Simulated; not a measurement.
A crystal relaxed with r2SCAN has space group I-42m (No. 121) and a = 5.459 Å, c = 10.918 Å.

| atom | site | x | y | z |
| --- | --- | --- | --- | --- |
| Al | 2a | 0.0000 | 0.0000 | 0.0000 |
| P | 8i | 0.2502 | 0.2502 | 0.1250 |
| Xx | 4d | 0.0000 | 0.5000 | 0.2500 |
| Xx | 2b | 0.5000 | 0.5000 | 0.0000 |

r2SCAN gives an indirect gap of 1.89 eV, from Γ to M–S (0.28 of the way from M); the least direct gap is 1.93 eV at Γ. HSE06 gives an indirect gap of 2.28 eV, from Γ to M–S (0.28 of the way from M); the least direct gap is 2.30 eV at Γ. Least and direct gap differ so little that the kind isn't settled. A second conduction valley, at Γ, lies only 17 meV higher, so their order isn't settled. Meshes: r2SCAN 6×6×6, HSE06 4×4×4.

Task: Which element is Xx?
A. Ga
B. B
C. In
D. Tl

Result: A. Xx is Ga: an ordered 8-atom cell of AlGa3P4 on the zincblende lattice (I-42m). Al has 4 P at 2.37 Å; P has 3 Ga at 2.36 Å and 1 Al at 2.37 Å; Ga has 4 P at 2.36 Å.

Spin-unpolarised throughout. Whether this structure exists isn't addressed.

Where an edge lies off the special points, it is a point of the mesh or the k point where a search put PBE's edge or least direct gap, reused for the other functionals, whose own edges may lie a little apart.

The meshes of the hybrids are coarse, so their gaps aren't converged to the digits shown.

Timing: 6 timed runs behind this (inputs of 8 atoms) took 15 to 59 s of wall time each (median 48 s), on 2 threads of AMD EPYC 7R13 (Zen 3), plus one NVIDIA H100 GPU for 2 of the runs. For example: PBE band structure, 15 s on 2 threads; HSE06 single point, 59 s on one NVIDIA H100 GPU, with 2 threads. Each time covers all that its run computed. The hosts were shared, so the times are rough. The program was a development build.
